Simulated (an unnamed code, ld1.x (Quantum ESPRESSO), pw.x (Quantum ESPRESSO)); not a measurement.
## What a changed setting does to a pw.x run (fcc Au)

Potential: norm-conserving Troullier–Martins (Kleinman–Bylander form), ld1.x (Quantum ESPRESSO) 7.5, PBEsol; core [Xe] 4f14, reference 5d10 6s1 6p0; waves: 6s (bound): rc 2.30 bohr; 6p (bound, empty): rc 2.70 bohr; 5d (bound): rc 1.40 bohr; local part: all-electron potential smoothed inside 2.35 bohr (lloc = -1); core correction: a·sin(br)/r model core, default radius (core density twice the valence density).

The reference run (k-mesh 14³, cutoffs 100/400 Ry, Fermi–Dirac 0.01 Ry, mixing_beta 0.4, conv_thr 1e-9, no spin) gives 0.00 GPa at 17.095 Å³/atom, where all-electron LAPW gives -0.81 GPa. This run, with its own iteration cap, changes smearing to box, a wrong or extreme entry chosen on purpose.

```
&control
  calculation='scf', prefix='x', pseudo_dir='./', outdir='./tmp', tstress=.true., disk_io='none'
/
&system
  ibrav=0, nat=1, ntyp=1, ecutwfc=100, ecutrho=400, nbnd=13,
  occupations='smearing', smearing='box', degauss=0.01
/
&electrons
  conv_thr=1e-09, mixing_beta=0.4, electron_maxstep=70
/
ATOMIC_SPECIES
Au 1.0 Au.UPF
CELL_PARAMETERS angstrom
  0.00000000 2.04462203 2.04462203
  2.04462203 0.00000000 2.04462203
  2.04462203 2.04462203 0.00000000
ATOMIC_POSITIONS crystal
Au 0.0000 0.0000 0.0000
K_POINTS automatic
14 14 14 0 0 0
```

```bash
pw.x < Au.scf.in > Au.scf.out
```

Problem. How does the run end?

Solution. It stops with "set_occupations: smearing box unknown".

```
Error in routine  set_occupations (1):
      smearing box unknown
```

The run took about 0.5 s on one core of a shared host (Intel(R) Xeon(R) Platinum 8488C, 96 threads, 744 GiB, load 48).
